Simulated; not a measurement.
**Charge transition levels of Si started on a Ba site in cubic perovskite BaTiO3**

Supercell of 40 atoms (a = 7.940 Å, b = 7.940 Å, c = 7.940 Å, α = 90.00°, β = 90.00°, γ = 90.00°), the single k point (¼, ¼, ¼) without its symmetry partners, the program with PAW and plane waves, without spin–orbit coupling. Each charge state was relaxed with PBEsol; other functionals are single points on PBEsol atoms; where several starts ran, each row takes the lowest. The valence top and gap of the host come from its small cell on a dense mesh, with the band extrema sought between the mesh points, lined up by the mean potential. Energies hold the monopole and alignment terms (assumed dielectric constant 300) and put the Fermi level at the host's valence top.

PBEsol (host gap 1.81 eV):

| charge | energy less that of q = +2 (eV) | moment (μB) | nearest atoms to the placed atom or the middle of the vacant sites (Å) |
| --- | --- | --- | --- |
| +2 | 0.000 | 0 (no spin) | O 1.70, O 1.78, O 1.79, O 1.80, O 1.81, Ti 2.70 |
| +1 | 1.912 | 1.0 | O 1.70, O 1.71, O 1.71, Ti 2.58, O 3.07, O 3.07 |
| 0 | 3.514 | 0 (no spin) | O 1.83, O 1.85, O 1.85, Ti 2.66, O 3.02, O 3.02 |
| −1* | 6.066 | 1.0 | O 1.83, O 1.85, O 1.85, Ti 2.64, O 3.03, O 3.03 |

Where do the PBEsol transition levels lie? A level (q/q′) is [E(q′) − E(q)]/(q − q′).

Among the charges computed, from the valence top: (+2/0) at 1.76 eV; (0/−1) at 2.55 eV (with a starred state), above the gap. The state +1 is never the lowest among those computed.

HSE06 (host gap 3.27 eV):

```tsv
charge	energy less that of q = +2 (eV)	moment (μB)	nearest atoms to the placed atom or the middle of the vacant sites (Å)
+2	0.000	0 (no spin)	O 1.70, O 1.78, O 1.79, O 1.80, O 1.81, Ti 2.70
0	5.532	0 (no spin)	O 1.83, O 1.85, O 1.85, Ti 2.66, O 3.02, O 3.02
```

Where do the HSE06 transition levels lie? A level (q/q′) is [E(q′) − E(q)]/(q − q′).

Among the charges computed, from the valence top: (+2/0) at 2.77 eV, across charges that are missing here (it is a level only if those are never the lowest).

* the charge sits partly or wholly in a band of the host, so this cell can't place a level with this state, and a match or miss with it says little.

A level within a few tenths of an eV of an edge may be shallow, or near the edge only because that functional's gap is too small. A cell of this size at one k point can't place a shallow carrier.

Semilocal functionals tend to spread a hole or an electron that a hybrid traps, and a hybrid on PBEsol atoms lacks the distortion that traps it.

The alignment term reaches 0.65 eV here, and the levels are uncertain by a good part of that.

The ideal cubic host may itself distort around the defect, which enters these energies.

By PBEsol the host's top filled band at this k point lies 0.19 eV below the valence top and its lowest empty band 0.53 eV above the conduction edge. A charge in those bands shifts the levels by as much, and the point-charge term doesn't apply to it.

A level outside the gap means that one of its two charge states isn't stable for a Fermi level in the gap, in this cell.

Silicon on the barium site acts as a double donor: Si(IV) replaces Ba(II), and of the +2 and neutral states, +2 is the lower over most of the gap in both functionals. The small ion moves off the roomy barium site to form short, covalent Si–O bonds. In the neutral state the three short Si–O contacts lie at 1.83–1.85 Å, against 1.70–1.71 Å for +1. This suggests that the added charge occupies a Si 3s-derived, Si–O antibonding lone pair, as in Si(II), though the close Ti neighbour leaves room for some Ti 3d character.

Such a relaxation would favour capturing electrons in pairs, in line with the PBEsol ordering, but the level's closeness to the conduction edge keeps this tentative. HSE06 puts the +2/neutral crossing high in the gap, which points to a deep donor rather than a ready source of free electrons, provided +1 doesn't intervene. Whether silicon would choose this site over the isovalent titanium site remains open.

Wall-clock times: PBEsol single point (7 runs), 1.1 to 19 s each on 2 to 8 threads, plus one NVIDIA GB200 or GB300 GPU for 4 of the runs; HSE06 single point (9 runs), 3.9 to 92 s each on 2 to 8 threads, plus one NVIDIA GB200 or GB300 or H100 GPU for 5 of the runs; PBEsol relaxation (4 runs, 40 atoms), 49 s to 2.6 min each on 7 threads. They ran on 2 to 8 threads of AMD EPYC 7R13 or Arm Neoverse V2 (where recorded), plus one NVIDIA GB200 or GB300 or H100 GPU for 9 of the runs. Launch command of the longest: `dft run in.yaml --threads 7 --pin off --max-ram 13300MiB --runs-dir r --events-out ev --progress --plain`. The times give a sense of scale, and aren't a controlled comparison. Some machines were shared, so the times are rough. The program was a development build.
